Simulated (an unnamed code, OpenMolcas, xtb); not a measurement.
**A small benchmark: dipole moment**

8 molecules with halogens; the dipole moment in D, computed less measured. Shapes, held fixed at every level: PBE0-D4/def2-TZVP. No vibrational averaging. Dipoles are compared by magnitude; molecules under 1 D, whose direction can flip, are left out. Programs: unnamed code, OpenMolcas 26.06, xtb 6.7.1. Measured values: NIST CCCBDB.

Levels: A = GFN0-xTB; B = PBE-D4/def2-TZVPP; C = B3LYP/6-31G* (spherical functions); D = wB97M-V/def2-TZVPP.

```
                     molecule  measured      A      B      C      D
   AsF3 (arsenic trifluoride)      2.59  -0.38  -0.32  -0.32  -0.06
      CH2Br2 (dibromomethane)      1.43  +0.47   0.00  +0.21  +0.07
         CH3Br (bromomethane)      1.81  +0.15  +0.02  +0.20  +0.08
CHBrF2 (bromodifluoromethane)      1.50  +0.45  -0.22  -0.11  -0.13
         CHF3 (SMILES FC(F)F)      1.65  +0.32  -0.22  -0.26  -0.09
   SCl2O2 (sulfuryl chloride)      1.81  -0.30  -0.18  -0.33  +0.14
C2F3N (cyanotrifluoromethane)      1.33  +1.29  +0.15  +0.14  +0.07
           C2H5F (SMILES CCF)      1.96  +0.41  -0.21  -0.26  -0.09
```

(1) Which level does best on this set, which worst, and which err to one side?

Results:

(1) 
```csv
level,kind,mean error,mean absolute error,worst case
GFN0-xTB,semi-empirical,+0.301,0.471,C2F3N
PBE-D4/def2-TZVPP,GGA,-0.122,0.165,AsF3
B3LYP/6-31G* (spherical functions),global hybrid,-0.091,0.229,SCl2O2
wB97M-V/def2-TZVPP,range-separated hybrid,-0.001,0.091,SCl2O2
```

On this set wB97M-V/def2-TZVPP has the smallest mean absolute error and GFN0-xTB the largest. GFN0-xTB is too high in 6 of 8; PBE-D4/def2-TZVPP is too low in 5 of 8. The levels differ in basis as well as in method. The tabulated value of C2F3N is in doubt (older tables, estimates, or at odds with other calculations) and kept here. Over the 7 molecules whose values aren't doubted the mean absolute errors are A 0.354; B 0.167; C 0.241; D 0.094. Relativity is left out for As, Br. The set is small.

Timing: 92 timed runs behind this, on 1 to 4 threads of various AMD EPYC, Arm Neoverse and Intel Xeon processors (where recorded). Of these: PBE0-D4/def2-TZVP vibrational analysis in the unnamed code (8 runs, 4 to 8 atoms), 11 to 83 s each on 2 to 4 threads. Each time covers all that its run computed. Some hosts were shared, and the unnamed code was a development build.
